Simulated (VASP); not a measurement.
# Re (an interface model) in VASP: a series of runs

Runs on Re (an interface model). Level: PBE. Tasks: relaxation of cell and atoms, single point.

All numbers are computed with VASP 6.6.1; they aren't measurements. Logs are shortened: lines on timing, memory, paths and dates and some standing lists are left out, and cuts for length are marked.

## 1. The structure

The cell holds a interface, 18 atoms: a = 2.776 Å, b = 2.776 Å, c = 40.279 Å, α = 90.00°, β = 90.00°, γ = 120.00°.

The cell was built by a generator and needn't be a form met in nature.

## 2. Relaxation of cell and atoms, PBE

File INCAR:

```
ALGO = Normal
EDIFF = 1E-6
EDIFFG = -0.01
ENCUT = 520
GGA = PE
IBRION = 2
ISIF = 3
ISMEAR = 1
KPAR = 4
LASPH = True
LATTICE_CONSTRAINTS = .FALSE. .FALSE. .TRUE.
LCHARG = False
LREAL = False
LWAVE = False
NELM = 120
NSW = 90
PREC = Accurate
SIGMA = 0.1
```

File KPOINTS:

```
k-points
0
Gamma
  19 19 2
```

File POSCAR:

```
Re
1.0
    2.7757631600      0.0000000000      0.0000000000
   -1.3878815800      2.4038813900      0.0000000000
    0.0000000000      0.0000000000     40.2787371200
Re
18
Direct
    0.0000000000      0.0000000000      0.0000000000
    0.3333330000      0.6666670000      0.0555555600
    0.0000000000      0.0000000000      0.1111111100
    0.3333330000      0.6666670000      0.1666666700
    0.0000000000      0.0000000000      0.2222222200
    0.3333330000      0.6666670000      0.2777777800
    0.6666670000      0.3333330000      0.3333333300
    0.0000000000      0.0000000000      0.3888888900
    0.6666670000      0.3333330000      0.4444444400
    0.0000000000      0.0000000000      0.5000000000
    0.6666670000      0.3333330000      0.5555555600
    0.0000000000      0.0000000000      0.6111111100
    0.3333330000      0.6666670000      0.6666666700
    0.6666670000      0.3333330000      0.7222222200
    0.3333330000      0.6666670000      0.7777777800
    0.6666670000      0.3333330000      0.8333333300
    0.3333330000      0.6666670000      0.8888888900
    0.6666670000      0.3333330000      0.9444444400
```

Potentials or basis: VASP PAW PBE potentials, release 64 (Re).

Command:

```sh
$ cat potpaw_PBE.64/Re/POTCAR > POTCAR
$ mpirun -np 4 vasp_std > vasp.out
```

OUTCAR:

```text
EDIFF = 1E-6
   EDIFFG = -0.01
   ENCUT = 520
   GGA = PE
   IBRION = 2
   ISIF = 3
   ISMEAR = 1
   LASPH = True
   LREAL = False
   NELM = 120
   NSW = 90
   PREC = Accurate

 ion  position               nearest neighbor table
   1  0.000  0.000  0.000-   2 2.75  18 2.75   2 2.75  18 2.75  18 2.75   2 2.75
   2  0.333  0.667  0.056-   3 2.75   1 2.75   3 2.75   3 2.75   1 2.75   1 2.75
   3  0.000  0.000  0.111-   2 2.75   4 2.75   2 2.75   2 2.75   4 2.75   4 2.75
   4  0.333  0.667  0.167-   5 2.75   3 2.75   5 2.75   5 2.75   3 2.75   3 2.75
   5  0.000  0.000  0.222-   4 2.75   6 2.75   4 2.75   4 2.75   6 2.75   6 2.75
   6  0.333  0.667  0.278-   7 2.75   7 2.75   5 2.75   5 2.75   5 2.75   7 2.75
[... 10 lines left out ...]
  17  0.333  0.667  0.889-  18 2.75  18 2.75  16 2.75  16 2.75  18 2.75  16 2.75
  18  0.667  0.333  0.944-  17 2.75  17 2.75   1 2.75   1 2.75   1 2.75  17 2.75

  LATTYP: Found a hexagonal cell.
 ALAT       =     2.7757631600
 C/A-ratio  =    14.5108695513

  Lattice vectors:

 A1 = (   2.7757631600,   0.0000000000,   0.0000000000)
 A2 = (  -1.3878815800,   2.4038813900,   0.0000000000)
 A3 = (   0.0000000000,   0.0000000000,  40.2787371200)

Analysis of symmetry for initial positions (statically):
=====================================================================
 Subroutine PRICEL returns following result:

  LATTYP: Found a trigonal (rhomboedric) cell.
 ALAT       =    13.5215516762
 COS(alpha) =     0.9789291650

  Lattice vectors:

 A1 = (   0.0000013879,  -1.6025883946,  13.4262455724)
 A2 = (   1.3878788042,   0.8012953993,  13.4262459752)
 A3 = (  -1.3878801921,   0.8012929954,  13.4262455724)

   3 primitive cells build up your supercell.

 Routine SETGRP: Setting up the symmetry group for a
 hexagonal supercell.

 Subroutine GETGRP returns: Found 12 space group operations
 (whereof  6 operations were pure point group operations)
 out of a pool of 24 trial point group operations.

The static configuration has the point symmetry C_3v.
 The point group associated with its full space group is D_3d.

Analysis of symmetry for dynamics (positions and initial velocities):
=====================================================================
 Subroutine PRICEL returns following result:

  LATTYP: Found a trigonal (rhomboedric) cell.
 ALAT       =    13.5215516762
 COS(alpha) =     0.9789291650

  Lattice vectors:

 A1 = (   0.0000013879,  -1.6025883946,  13.4262455724)
 A2 = (   1.3878788042,   0.8012953993,  13.4262459752)
[... 129 lines left out ...]
   TEBEG  =    0.0;   TEEND  =   0.0 temperature during run
   PSTRESS=    0.0 pullay stress
   NELECT =     126.0000    total number of electrons
   NUPDOWN=      -1.0000    fix difference up-down
   EMIN   =  10.00;   EMAX   =-10.00  energy-range for DOS
   EFERMI =   0.00;   METHOD = LEGACY
   ISMEAR =     1;   SIGMA  =   0.10  broadening in eV -4-tet -1-fermi 0-gaus
   EFERMI_NEDOS =   21; number of points for ismear=-14 and -15
   IALGO  =     38    algorithm
   IMIX   =      4    mixing-type and parameters
     AMIX     =   0.40;   BMIX     =  1.00
     AMIX_MAG =   1.60;   BMIX_MAG =  1.00
  volume/ion in A,a.u.               =      14.93       100.76
  Fermi-wavevector in a.u.,A,eV,Ry     =   1.271768  2.403293 22.005982  1.617394
  Thomas-Fermi vector in A             =   2.404683
   LORBIT       =      0    0 simple, 1 ext, 2 COOP (PROOUT), +10 PAW based schemes
   GGA     = PE    functional components
   LHFCALC =     F    Hartree Fock is set to
   AEXX    =    0.0000 exact exchange contribution
   IVDW    =     0    specifies the selected vdW correction
   LEPSILON=     F    determine dielectric tensor
   LRPA    =     F    only Hartree local field effects (RPA)
 conjugate gradient relaxation of ions
 non-spin polarized calculation
 Methfessel and Paxton  Order N= 1 SIGMA  =   0.10
  energy-cutoff  :      520.00
  volume of cell :      268.76
 maximum number of plane-waves:      7278
 NGX is ok and might be reduce to    24
   NGX = 11   NGY = 11   NGZ =149

--------------------------------------- Ionic step        1  -------------------------------------------

 number of electron     125.9999995 magnetization

 Free energy of the ion-electron system (eV)
  ---------------------------------------------------
  ext. energy  EPLUGINS =         0.00000000
  ---------------------------------------------------
  free energy    TOTEN  =      -223.37300005 eV

  energy without entropy =     -223.37465250  energy(sigma->0) =     -223.37355087

------------------------ aborting loop because EDIFF is reached ----------------------------------------

  FORCE on cell =-STRESS in cart. coord.  units (eV):
  Direction    XX          YY          ZZ          XY          YZ          ZX
  --------------------------------------------------------------------------------------
  -------------------------------------------------------------------------------------
  Total       -0.4101903     -0.4101903      1.3434765     -0.0000000      0.0000000     -0.0000000
  in kB       -2.4452579     -2.4452578      8.0088352     -0.0000000      0.0000000     -0.0000000
  external PRESSURE =       1.0394398 kB  Pullay stress =       0.0000000 kB
[... 195 lines left out ...]
--------------------------------------- Ionic step        5  -------------------------------------------

 number of electron     125.9999995 magnetization

 Free energy of the ion-electron system (eV)
  ---------------------------------------------------
  ext. energy  EPLUGINS =         0.00000000
  ---------------------------------------------------
  free energy    TOTEN  =      -223.37596806 eV

  energy without entropy =     -223.37733668  energy(sigma->0) =     -223.37642427

 E-fermi :   7.7788     XC(G=0): -13.6423

 val. band max:        7.7713255345   @ k =   0.2632   0.0526   0.5000
 cond. band min:       7.7795764524   @ k =   0.2105   0.1579   0.5000
 fundamental gap:      0.0082509180
 Fermi energy:         7.7788125316

 k-point     1 :       0.0000    0.0000    0.0000
  band No.  band energies     occupation
      1      -2.0711      2.00000
      2      -1.9303      2.00000
      3      -1.9303      2.00000
      4      -1.4992      2.00000
      5      -1.4992      2.00000
      6      -0.8823      2.00000
[... 1861 lines left out ...]
     74       9.9317      0.00000
     75      10.1616      0.00000

 [... further k-points ...]

------------------------ aborting loop because EDIFF is reached ----------------------------------------

  FORCE on cell =-STRESS in cart. coord.  units (eV):
  Direction    XX          YY          ZZ          XY          YZ          ZX
  --------------------------------------------------------------------------------------
  -------------------------------------------------------------------------------------
  Total       -0.9127971     -0.9127971      0.0047403      0.0000000     -0.0000000      0.0000000
  in kB       -5.4347450     -5.4347449      0.0282235      0.0000000     -0.0000000      0.0000000
  external PRESSURE =      -3.6137555 kB  Pullay stress =       0.0000000 kB
[... 33 lines left out ...]
  FREE ENERGIE OF THE ION-ELECTRON SYSTEM (eV)
  ---------------------------------------------------
  free  energy   TOTEN  =      -223.3759680586 eV

  energy  without entropy=     -223.3773366848  energy(sigma->0) =     -223.37642427

 reached required accuracy - stopping structural energy minimisation
```

OSZICAR:

```text
N       E                     dE             d eps       ncg     rms          rms(c)
DAV:   1     0.294943462430E+04    0.29494E+04   -0.33825E+04 16840   0.211E+03
DAV:   2     0.192116434127E+03   -0.27573E+04   -0.26706E+04 17720   0.200E+03
DAV:   3    -0.156708021348E+03   -0.34882E+03   -0.32988E+03 22634   0.110E+03
[... 141 lines left out ...]
DAV:   4    -0.223376032395E+03   -0.59604E-04   -0.47191E-04 22042   0.319E-01    0.156E-01
DAV:   5    -0.223375969400E+03    0.62995E-04   -0.31843E-04 20890   0.288E-01    0.790E-02
DAV:   6    -0.223375967260E+03    0.21397E-05   -0.81433E-05 19149   0.111E-01    0.589E-02
DAV:   7    -0.223375967527E+03   -0.26710E-06   -0.11855E-05  9442   0.251E-02    0.491E-02
DAV:   8    -0.223375968059E+03   -0.53115E-06   -0.64133E-06  8896   0.198E-02
   5 F= -.22337597E+03 E0= -.22337642E+03  d E =-.144362E-02
```

Run time: 1.6 h. Hardware: 4 MPI ranks of Intel Xeon Platinum 8488C (Sapphire Rapids), shared host; peak memory 1.2 GiB.

What came out:

| Item | Value |
| --- | --- |
| Free energy | -223.3760 eV |
| Relaxed volume | 14.95 Å³/atom |
| Relaxed cell | a = 2.776 Å, b = 2.776 Å, c = 40.328 Å, α = 90.00°, β = 90.00°, γ = 120.00° |
| Space group after relaxing (to 0.05 Å) | R-3m (No. 166) |
| Energy gained by relaxing | 0.2 meV/atom |
| Ionic steps | 5 |
| Pressure after relaxing | -0.4 GPa |
| Largest force after relaxing | 0.009 eV/Å |

Forces on the atoms (eV/Å):
```
Re   0.000  0.000  0.001
Re   0.000  0.000  0.006
Re   0.000  0.000 -0.009
Re   0.000  0.000  0.009
Re   0.000  0.000 -0.006
Re   0.000  0.000 -0.001
Re   0.000  0.000  0.001
Re   0.000  0.000  0.006
Re   0.000  0.000 -0.009
Re   0.000  0.000  0.009
Re   0.000  0.000 -0.006
Re   0.000  0.000 -0.001
Re   0.000  0.000  0.001
Re   0.000  0.000  0.006
Re   0.000  0.000 -0.009
Re   0.000  0.000  0.009
Re   0.000  0.000 -0.006
Re   0.000  0.000 -0.001
```

The path:
```
step  energy change (eV)  largest force (eV/Å)  pressure (GPa)  volume (Å³)
   1              0.0000                0.0852            0.10       268.76
   2              0.0009                0.0469           -1.24       269.73
   3             -0.0015                0.0678           -0.51       269.19
   4             -0.0027                0.0270           -0.41       269.13
   5             -0.0030                0.0093           -0.36       269.10
```

Final structure:
```
Re
1.0
     2.77576    0.00000    0.00000
    -1.38788    2.40388    0.00000
     0.00000    0.00000   40.32833
Re
18
Direct
  0.00000 0.00000 0.00000
  0.33333 0.66667 0.05575
  0.00000 0.00000 0.11113
  0.33333 0.66667 0.16665
  0.00000 0.00000 0.22203
  0.33333 0.66667 0.27777
  0.66667 0.33333 0.33334
  0.00000 0.00000 0.38908
  0.66667 0.33333 0.44446
  0.00000 0.00000 0.49998
  0.66667 0.33333 0.55536
  0.00000 0.00000 0.61111
  0.33333 0.66667 0.66667
  0.66667 0.33333 0.72242
  0.33333 0.66667 0.77780
  0.66667 0.33333 0.83332
  0.33333 0.66667 0.88869
  0.66667 0.33333 0.94444
```

Caveat: the bands computed are all filled at some k points, so no gap is given.

(Part 1 of 2 ends here.)
